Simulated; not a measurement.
# AlAs (wurtzite type): how the settings move a single-point run

How sensitive is a single-point run of AlAs (wurtzite type) to its settings? A reference run comes first, then one run with altered input.

Method: reference: DFT, PBE, PAW with the program's default frozen-core files, scalar-relativistic.

## 1. The starting structure

Symmetry: P6_3mc, No. 186, hexagonal system. The conventional cell has a = 4.042 Å, b = 4.042 Å, c = 6.643 Å, α = 90.00°, β = 90.00°, γ = 120.00°. Al (site symmetry 3m) has 4 As at 2.48 to 2.49 Å as nearest neighbours. Around As (site symmetry 3m) lie 4 Al at 2.48 to 2.49 Å.

Structure file:

```
Al As
1.0
     4.04184    0.00000    0.00000
    -2.02092    3.50034    0.00000
     0.00000    0.00000    6.64323
Al As
2 2
Direct
  0.33333 0.66667 0.00073
  0.66667 0.33333 0.50073
  0.33333 0.66667 0.37527
  0.66667 0.33333 0.87527
```

## 2. Baseline

The input, input.yaml:

```yaml
crystal:
  lattice:
    - [4.0418408638, 0.0, 0.0]
    - [-2.0209204319, 3.5003368661, 0.0]
    - [0.0, 0.0, 6.6432346621]
  atoms:
    - { symbol: Al, position: [0.3333333333, 0.6666666667, 0.0007289599] }
    - { symbol: Al, position: [0.6666666667, 0.3333333333, 0.5007289599] }
    - { symbol: As, position: [0.3333333333, 0.6666666667, 0.3752710401] }
    - { symbol: As, position: [0.6666666667, 0.3333333333, 0.8752710401] }
kpoints:
  mp_grid: { grid: [12, 12, 6] }
  band_path:
    path:
      - [0.0, 0.0, 0.0]
      - [0.5, 0.0, 0.0]
      - [0.3333333333, 0.3333333333, 0.0]
      - [0.0, 0.0, 0.0]
      - [0.0, 0.0, 0.5]
      - [0.5, 0.0, 0.5]
      - [0.3333333333, 0.3333333333, 0.5]
      - [0.0, 0.0, 0.5]
      - [0.5, 0.0, 0.5]
    npoints: 14
scf:
  occupations: { method: fermi_dirac, width: 0.03 }
hamiltonian:
  xc: pbe
  pseudopotentials: { kind: paw }
output:
  forces: true
  stress: true
  eigenvalues: true
  efg: { contact_densities: true }
  populations: true
  bader: true
  dos: { projected: true, de: 0.2, e_range: [-14, 8] }
  write_density: true
  write_potential: true
  elf: true
  volumetric_format: npy
```

The run is started by

```sh
> dft run input.yaml --threads 1 --pin off --max-ram 3072MiB --backend cpu --events-out ev --progress --plain --runs-dir out
```

Excerpt of the output:

```text
[...]
Basis set: ecut = 420 eV, 1811 PW (Γ), exchange–correlation on 60×60×90 points (8 copies of the dense FFT grid, shifted against one another)
[...]
k-points: 76 of 864 (time reversal used)
[...]
SCF iter   1: F=—  HF=-10789.210647 eV  |F-HF|=—  |Δ(HF+E_count)|=         —  Δρ=1.44e-3  dr2=3.53e-3  ethr=1.77e-3  ⟨swp⟩=6.1  Hψ=8231  notcnv=0
preconditioner: auto → Resta (q_TF=auto, 2.325 Å⁻¹)  ε∞=4.4  [insulator: Δε(μ)=1.681 eV  Ē_g=8.250 eV  σ=0.030 eV  W_gap=1.00  n_scr=22 (ndim 8)  ℏωp=15.3 eV  f_vac=0.021  D(μ)=0.00/eV (n_scr^D=0)  ε∞_Penn≈4.4]
SCF iter   2: F=—  HF=-10789.209575 eV  |F-HF|=—  |Δ(HF+E_count)|=   1.07e-3  Δρ=7.65e-4  dr2=1.02e-3  ethr=9.81e-6  ⟨swp⟩=1.3  Hψ=2347  notcnv=0
[...]
SCF iter   6: F=—  HF=-10789.209575 eV  |F-HF|=—  |Δ(HF+E_count)|=   9.38e-7  Δρ=9.40e-6  dr2=1.28e-7  ethr=8.11e-9  ⟨swp⟩=2.0  Hψ=3040  notcnv=0
SCF iter   7: F=-10789.209575 eV  HF=-10789.209575 eV  |F-HF|=5.65e-9  |Δ(HF+E_count)|=   1.60e-7  Δρ=1.67e-6  dr2=3.69e-9  ethr=2.78e-10  ⟨swp⟩=8.6  Hψ=10662  notcnv=0
[...]
SCF converged after 7 iterations
Free energy (F): -10789.209575 eV
[...]
E sigma→0 (E₀):  -10789.209575 eV
Fermi energy:    6.914664 eV
[...]
  P = ⅓ Tr σ = -0.0071 GPa (-0.071 kbar)
[...]
```

Wall time 54 s (1 thread of Arm Neoverse V2, shared host); peak memory 0.46 GiB.

## 3. Variant: occupations.method cold, occupations.width 0.2

Changes to input.yaml since step 2:

```diff
@@ -25,3 +25,3 @@
 scf:
-  occupations: { method: fermi_dirac, width: 0.03 }
+  occupations: { method: cold, width: 0.2 }
 hamiltonian:
@@ -35,4 +35,2 @@
   populations: true
-  bader: true
-  dos: { projected: true, de: 0.2, e_range: [-14, 8] }
   write_density: true
```

The run is started by

```sh
> dft run input.yaml --threads 1 --pin off --max-ram 3072MiB --backend cpu --events-out ev --progress --plain --runs-dir out
```

The program printed, shortened:

```text
[...]
Pseudopotentials: kind: paw
Pseudopotential: Al, paw, valence charge 3, recommended cutoff 420 eV (normal)
Pseudopotential: As, paw, valence charge 15, recommended cutoff 420 eV (normal)
Functional definition: PBE
[...]
Crystal: 4 atoms, lattice volume = 93.987 Å³
Basis set: ecut = 420 eV, 1811 PW (Γ), exchange–correlation on 60×60×90 points (8 copies of the dense FFT grid, shifted against one another)
Bands: 22, of which v1, the nominal top of the filled ones, is band 18 counted from 1 (17 counted from 0)
Symmetry: 12 space group operations
Space group: P63mc (ITA 186), of the structure as read, at distance tolerance 4.5e-5 Å
k-points: 76 of 864 (time reversal used)
[...]
SCF iter   1: F=—  HF=-10789.210648 eV  |F-HF|=—  |Δ(HF+E_count)|=         —  Δρ=1.44e-3  dr2=3.53e-3  ethr=1.77e-3  ⟨swp⟩=5.2  Hψ=7409  notcnv=0
[...]
SCF iter   7: F=-10789.209575 eV  HF=-10789.209575 eV  |F-HF|=5.28e-9  |Δ(HF+E_count)|=   1.56e-7  S|Δr|=  3.15e-12  Δρ=1.75e-6  dr2=3.96e-9  ethr=2.78e-10  ⟨swp⟩=8.6  Hψ=11032  notcnv=0
[...]
NSCF: frozen V_eff on 113 k-points
SCF converged after 7 iterations
Stability not checked: this state was not tested for a lower state beside it, because cold or Methfessel-Paxton smearing, or corrected tetrahedra, fill the levels in a way that the test cannot read (fill_not_monotonic; see scf.lower_state_search)
Free energy (F): -10789.209575 eV
F+E_penalty+E_count: -10789.209575 eV  (lagrangian_ev)
[...]
--- Forces (eV/Å), atoms counted from 1 ---
  atom   1  Al     0.00000000    -0.00000000    -0.00055917
  atom   2  Al     0.00000000     0.00000000    -0.00055917
  atom   3  As    -0.00000000    -0.00000000     0.00055961
  atom   4  As     0.00000000     0.00000000     0.00055961
[...]
--- Stress (GPa, compression-positive) ---
       -0.009499       0.000000       0.000000
        0.000000      -0.009499       0.000000
        0.000000       0.000000      -0.002211
  P = ⅓ Tr σ = -0.0071 GPa (-0.071 kbar)
--- PAW observables at the nuclei: V_zz in 10²¹ V/m², potentials from the cell's mean, atoms counted from 1 ---
  atom   1  Al V_zz =    +0.100941   η = 0.0000   by run symmetry: allowed
            electrostatic potential = -1227.014436 V   contact ρ = 10085.061805 e/Å³
  atom   2  Al V_zz =    +0.100941   η = 0.0000   by run symmetry: allowed
            electrostatic potential = -1227.014436 V   contact ρ = 10085.061805 e/Å³
  atom   3  As V_zz =    +0.745593   η = 0.0000   by run symmetry: allowed
            electrostatic potential = -4512.906564 V   contact ρ = 235487.254824 e/Å³
  atom   4  As V_zz =    +0.745593   η = 0.0000   by run symmetry: allowed
            electrostatic potential = -4512.906564 V   contact ρ = 235487.254824 e/Å³
--- Band table (eV; the first three rows and the last of 76) ---
[... band rows left out ...]
[...]
--- Löwdin populations: 4 sites ---
  site symbol       q [e]
     0     Al      2.5971
     1     Al      2.5971
     2     As     15.3506
     3     As     15.3506
  spilling = 0.002901 (of n_electrons = 36.000000)
```

Wall time 23 s (1 thread of Arm Neoverse V2, shared host); peak memory 0.45 GiB.

The changed input (smearing) leaves the energy the same to the digits printed.

## 4. All runs together

```tsv
run	ending	energy change	pressure (GPa)	gap (eV)	force (eV/Å)	cycles	time
reference	converged	0	0.0	1.70	0.00	7	54 s
1: occupations.method cold, occupations.width 0.2	converged	0.0 meV/atom (σ→0)	0.0	1.70	0.00	7	23 s
```

Times don't compare one to one where runs were asked for different outputs or read a saved state (see the inputs); cycles may leave out searches for a lower state.

Residual by cycle in the longest SCF loop of each run; runs are numbered as in the table. The quantity is the density residual dr2, in eV.

```tsv
cycle	reference	run 1
1	0.00353	0.00353
2	0.00102	0.00102
3	3.9e-5	3.9e-5
4	1.4e-5	1.3e-5
5	2.9e-6	3.1e-6
6	1.3e-7	1.4e-7
7	3.7e-9	4.0e-9
```

The changed input (smearing) leaves the energy the same to the digits printed.

These are semilocal Kohn-Sham gaps, which aren't the measured quantity. Such gaps usually fall short of the measured ones.
